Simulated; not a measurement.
Level of theory: DFT PBE, scalar-relativistic, plane waves, PAW. All cells share a 420 eV cutoff and Γ-centred k meshes spaced at most about 0.3 Å⁻¹ (about 0.25 or finer for metals, 2π included). No spin polarisation.

Each guess is relaxed in cell and atoms at zero pressure, on a coarse mesh first where it starts far from rest and then on a converged one. The steps can't lower the symmetry of the start, but it can rise. Energies are static (0 K, no zero-point motion).

Two unrelaxed guesses for La2SiF2:

Guess 1.

```xyz
5
Lattice="4.4405 0.0000 0.0000 0.0000 4.4405 0.0000 0.0000 0.0000 5.8523" Properties=species:S:1:pos:R:3 pbc="T T T"
La    2.2202    0.0000    3.1437
La    0.0000    2.2202    3.1437
Si    0.0000    0.0000    1.5087
F     2.2202    0.0000    0.5310
F     0.0000    2.2202    0.5310
```

Guess 2.

```xyz
5
Lattice="-1.7956 1.7956 6.9974 1.7956 -1.7956 6.9974 1.7956 1.7956 -6.9974" Properties=species:S:1:pos:R:3 pbc="T T T"
La    0.0000    0.0000    4.5483
La    0.0000    0.0000    9.4464
Si    0.0000    0.0000    0.0000
F     0.0000    0.0000    2.0712
F     0.0000    0.0000   11.9235
```

Question: Where do they end, and which end is lower?

Answer: Guess 2 ends lower, by 0.42 eV/atom. Guess 1: P4mm at 23.1 Å³/atom → P4/mmm at 34.2 Å³/atom; Guess 2: I4/mmm at 18.0 Å³/atom → I4/mmm at 18.9 Å³/atom. The shortest distance is 2.30 Å (La–F) in the end of guess 1 and 2.57 Å (La–F) in the end of guess 2. End of guess 1. Conventional cell: a = 6.099 Å, c = 4.599 Å. Around La lie 2 F at 2.30 Å and 2 Si at 3.05 Å; around Si lie 4 La at 3.05 Å; F is surrounded by 2 La at 2.30 Å. End of guess 2. Conventional cell: a = 3.463 Å, c = 15.792 Å. La has 1 F at 2.57 Å, 4 F at 2.75 Å and 4 Si at 3.18 Å; around Si lie 8 La at 3.18 Å, 2 F at 3.29 Å and 4 Si at 3.46 Å; F has 1 La at 2.57 Å, 4 La at 2.75 Å, 4 F at 2.78 Å and 1 Si at 3.29 Å.

Ends held by symmetry can be saddle points. Neither end is the lowest form computed: that has space group I4/mmm (No. 139) and lies 215 meV/atom below the better end. Some types were kept out of the candidates beforehand, so the set may lack a known form.
